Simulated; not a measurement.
A generator proposed this cell of Ti₃Si₈Mo.

```yaml
crystal:
  lattice:
    - [4.72848, 0.00000, 0.00000]
    - [0.00000, 4.72848, 0.00000]
    - [0.00000, 0.00000, 8.15593]
  atoms:
    - { symbol: Ti, position: [0.00000, 0.50000, 0.50000] }
    - { symbol: Ti, position: [0.50000, 0.00000, 0.50000] }
    - { symbol: Ti, position: [0.50000, 0.50000, 0.00000] }
    - { symbol: Si, position: [0.00000, 0.00000, 0.66457] }
    - { symbol: Si, position: [0.00000, 0.50000, 0.16457] }
    - { symbol: Si, position: [0.50000, 0.00000, 0.16457] }
    - { symbol: Si, position: [0.50000, 0.50000, 0.66457] }
    - { symbol: Si, position: [0.00000, 0.00000, 0.33543] }
    - { symbol: Si, position: [0.00000, 0.50000, 0.83543] }
    - { symbol: Si, position: [0.50000, 0.00000, 0.83543] }
    - { symbol: Si, position: [0.50000, 0.50000, 0.33543] }
    - { symbol: Mo, position: [0.00000, 0.00000, 0.00000] }
```

Method: DFT PBE, scalar-relativistic, plane waves, PAW. Plane waves to 420 eV, a k mesh through Γ of 4×4×2 on the computed 12-atom cell and Gaussian smearing (0.10 eV); no spin polarisation.

Energies over the elements count from the elements' standard structures at the same level, with no fitted energy shifts.

Question: What does a single point on this coarse mesh give?

Answer: The pressure is -9.3 GPa (the mean over three directions, positive in compression), the largest force is 0.40 eV/Å, and the energy is −0.37 eV/atom against the elements. The shortest distance is 2.68 Å.

Question: Is it a good guess?

Answer: A good one: relaxing gains under 0.1 eV/atom (the start's value is from the coarse mesh, so the gain is rough) in 13 ionic steps and ends at −0.41 eV/atom on the finer mesh. The symmetry stays P4/mmm (No. 123). The volume per atom shrinks by 7.1 %, from 15.2 to 14.1 Å³. The shortest distance goes from 2.68 Å (Si–Si) to 2.61 Å (Si–Si). Conventional cell: a = 4.547 Å, c = 8.190 Å. Ti on a site of symmetry mmm has 10 Si at 2.67–2.75 Å and 4 Ti at 3.22 Å; Si on a site of symmetry 4mm is surrounded by 5 Si at 2.65–2.79 Å, 4 Ti at 2.67 Å, 1 Mo at 2.70 Å and 4 Si at 3.22 Å; around Mo lie 10 Si at 2.64–2.70 Å and 4 Ti at 3.22 Å; 3 more sites not described.

The last run used an 8×8×6 mesh (in the run's order of axes) for its 12-atom cell and Gaussian smearing of 0.10 eV. The relaxation can't lower the symmetry of the start, and the grade says only how near the guess is to its own end. A structure relaxed within its symmetry needn't be a true minimum.

Wall time of the runs with 12 atoms in the input, where recorded: PBE single point (2 runs), 8.5 to 41 s each; PBE cell relaxation (2 runs), 71 s to 4.1 min each. They ran on one thread of Arm Neoverse V1. Launch command: `dft run input.yaml --threads 1 --pin off --max-ram 2560MiB --backend cpu --events-out ev --progress --plain --runs-dir out`. The times give a sense of scale, and aren't a controlled comparison. The hosts were shared with other jobs. The program was a development build.
